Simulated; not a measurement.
Calculated with an electronic-structure code: MgSe, settings compared

Launch command:

```bash
dft run input.yaml --threads 1 --pin off --max-ram 2560MiB --backend cpu --events-out ev --progress --plain --runs-dir out
```

input.yaml:

```yaml
crystal:
  lattice:
    - [0.0, 2.679558, 2.679558]
    - [2.679558, 0.0, 2.679558]
    - [2.679558, 2.679558, 0.0]
  atoms:
    - { symbol: Se, position: [0.5, 0.5, 0.5] }
    - { symbol: Mg, position: [0.0, 0.0, 0.0] }
  symmetry: { tolerance: 0.0003 }
kpoints:
  mp_grid: { grid: [6, 6, 6], shift: [0, 0, 0] }
magnetization:
  spin_polarized: false
scf:
  occupations: { method: fermi_dirac, width: 0.1496 }
hamiltonian:
  pseudopotentials: { kind: paw }
  xc: pbe
basis:
  ecutwfc: 420
output:
  forces: true
  stress: true
  eigenvalues: true
relax:
  max_steps: 40
  cell: {}
```

Origin of the cell: a known structure type with other elements, at an estimated volume, so it need not be a known compound.

Output of this run (shortened):

```
Pseudopotentials: kind: paw
Pseudopotential: Se, paw, valence charge 16, recommended cutoff 420 eV (normal), Se.paw
Pseudopotential: Mg, paw, valence charge 10, recommended cutoff 420 eV (normal), Mg.paw
Functional definition: PBE
  exchange = pbe_x(kappa = kappa, mu = beta*pi^2/3)
  correlation = pbe_c(beta = beta)
Crystal: 2 atoms, lattice volume = 38.479 Å³
Basis set: ecut = 420 eV, 749 PW (Γ), exchange–correlation on 54×54×54 points (8 copies of the dense FFT grid, shifted against one another)
Bands: 17, of which v1, the nominal top of the filled ones, is band 13 counted from 1 (12 counted from 0)
Symmetry: 48 space group operations
Space group: Fm-3m (ITA 225), of the structure as read, at distance tolerance 1.0e-3 Å
k-points: 16 of 216
[… 4 lines left out …]
Initial density: superposition of atomic densities (neutral atoms: chi_scale 0, normalization atom), corrected by the library's trained network
Functional: x = pbe(κ = 0.804, μ = 0.219515), c = pbe(β = 0.066725)
SCF iter   1: F=—  HF=-7395.301723 eV  Δρ=6.47e-4  dr2=1.29e-4
SCF iter   2: F=—  HF=-7395.301190 eV  Δρ=4.58e-4  dr2=1.10e-4
SCF iter   3: F=—  HF=-7395.301189 eV  Δρ=1.90e-4  dr2=1.32e-5
SCF iter   4: F=—  HF=-7395.301197 eV  Δρ=9.87e-5  dr2=4.72e-6
SCF iter   5: F=—  HF=-7395.301196 eV  Δρ=3.31e-5  dr2=5.76e-7
SCF iter   6: F=-7395.301195 eV  HF=-7395.301195 eV  Δρ=6.12e-6  dr2=2.25e-8
relax step   1: F+E_penalty+E_count = -7395.301195 eV  Δ(F+E_penalty+E_count) = +0.000e0 eV  max|allowed force component| = 0.0 eV/Å  Δτ_max = 0.0000 Å  P = +5.961 GPa  Ω = 38.479 Å³  (6 SCF […]
relax step   2: F+E_penalty+E_count = -7395.358130 eV  Δ(F+E_penalty+E_count) = -5.693e-2 eV  max|allowed force component| = 0.0 eV/Å  Δτ_max = 0.0000 Å  P = -0.491 GPa  Ω = 42.150 Å³  energy […]
relax step   3: F+E_penalty+E_count = -7395.358669 eV  Δ(F+E_penalty+E_count) = -5.390e-4 eV  max|allowed force component| = 0.0 eV/Å  Δτ_max = 0.0000 Å  P = -0.060 GPa  Ω = 41.847 Å³  energy […]
relax step   4: F+E_penalty+E_count = -7395.358679 eV  Δ(F+E_penalty+E_count) = -9.832e-6 eV  max|allowed force component| = 0.0 eV/Å  Δτ_max = 0.0000 Å  P = +0.001 GPa  Ω = 41.804 Å³  energy […]
relax step   5: F+E_penalty+E_count = -7395.358810 eV  Δ(F+E_penalty+E_count) = -1.305e-4 eV  max|allowed force component| = 0.0 eV/Å  Δτ_max = 0.0000 Å  P = -0.003 GPa  Ω = 41.804 Å³  stress off target by 2.61e-3 GPa […]
SCF 5 converged in 7 iterations: F = -7395.358810 eV  dr2 = 2.42e-12
basis re-selected at this cell: Δ(F+E_penalty+E_count) = -1.305e-4 eV, ΔP = -0.003 GPa vs the last step (what re-selecting the basis moved, of the pressure what is left beyond the Pulay corre […]
SCF converged after 7 iterations
Free energy (F): -7395.358810 eV
Harris-Foulkes:  -7395.358810 eV  (|F-HF|=0.00e0)
Internal energy: -7395.358435 eV  (E = F + TS)
E sigma→0 (E₀):  -7395.358622 eV
Entropy (-TS):   -0.000375 eV (-0.187 meV/atom)
Fermi energy:    8.361257 eV
--- Per-component energies (eV) ---
  E_band       = -710.459330
  E_kinetic    = 196.340019
  E_local      = -3867.712042  (includes V_loc(G=0)·N_el)
  E_nonlocal   = -501.436809
  E_hartree    = 1704.344823
  E_xc         = -134.481213
  E_vxc        = -137.322342  (∫ρ·V_xc dr)
  E_paw        = -2203.627526  (= ΣΔE_a)
  E_vpaw       = 190.982759  (= ΣTr[D̂ρ^β])
  E_aug_tail   = -0.000603  (compensation charges beyond the density's cutoff)
  E_ewald      = -2588.785083
  E_smearing   = -0.000375  (= −TS)
  Σ components = -7395.358810   (vs F -7395.358810, Δ=0.00e0)
--- Forces (eV/Å), atoms counted from 1 ---
  atom   1  Se     0.000000     0.000000    -0.000000
  atom   2  Mg    -0.000000     0.000000     0.000000
  max |Σ_I F_I| component: 0.0 eV/Å
--- Stress (GPa, compression-positive) ---
       -0.002605       0.000000      -0.000000
       -0.000000      -0.002605      -0.000000
       -0.000000      -0.000000      -0.002605
  P = ⅓ Tr σ = -0.0026 GPa (-0.026 kbar)
--- Relaxed structure (4 steps of the walk, 4 accepted, 1 SCFs on fresh bases) ---
  F+E_penalty+E_count = -7395.358810 eV   max|allowed force component| = 0.0 eV/Å   (the final SCF, on the basis selected at the relaxed cell)
  cell:  # Å, volume = 41.8044 Å³
    - [0.0, 2.754634, 2.754634]
    - [2.754634, 0.0, 2.754634]
    - [2.754634, 2.754634, 0.0]
  atoms:
    - { symbol: Se, position: [0.5, 0.5, 0.5] }
    - { symbol: Mg, position: [0.0, 0.0, 0.0] }
```

The same input was run again with these changes:

1. `scf.occupations.width` 0.1496 → default; `scf.occupations.method` fermi_dirac → tetrahedron_uncorrected
2. `scf.n_extra_bands` default → 4; `scf.algorithm` default → density_mixing
3. `kpoints.mp_grid.shift` [0, 0, 0] → [0.5, 0.5, 0.5]

| run | end | SCF iterations | volume (Å³/atom) | max force component (eV/Å) | gap on mesh (eV) | moment (μB) | ΔE(σ→0) (meV/atom) |
| --- | --- | --- | --- | --- | --- | --- | --- |
| base | converged | 25 | 20.90 | 0.000 | 1.77 | – | 0 |
| 1 | converged | 26 | 20.90 | 0.000 | 1.77 | – | -0.07 |
| 2 | converged | 25 | 20.90 | 0.000 | 1.77 | – | 0.00 |
| 3 | converged | 25 | 20.89 | 0.000 | 2.14 | – | -2.59 |

Energies are compared only where functional, datasets, charge and starting cell are the same.

Caveats of the base run: the relaxation held the start's symmetry, so the end may be a saddle point.

Run 1: forces and stress under tetrahedra may miss the slope of the energy.
Run 3: the k mesh keeps only part of the crystal's symmetry.

Time of the base run: 3.9 s on 1 thread of Intel(R) Xeon(R) Platinum 8488C (Sapphire Rapids), on a shared host, peak memory 0.33 GiB, from the program's own first density.
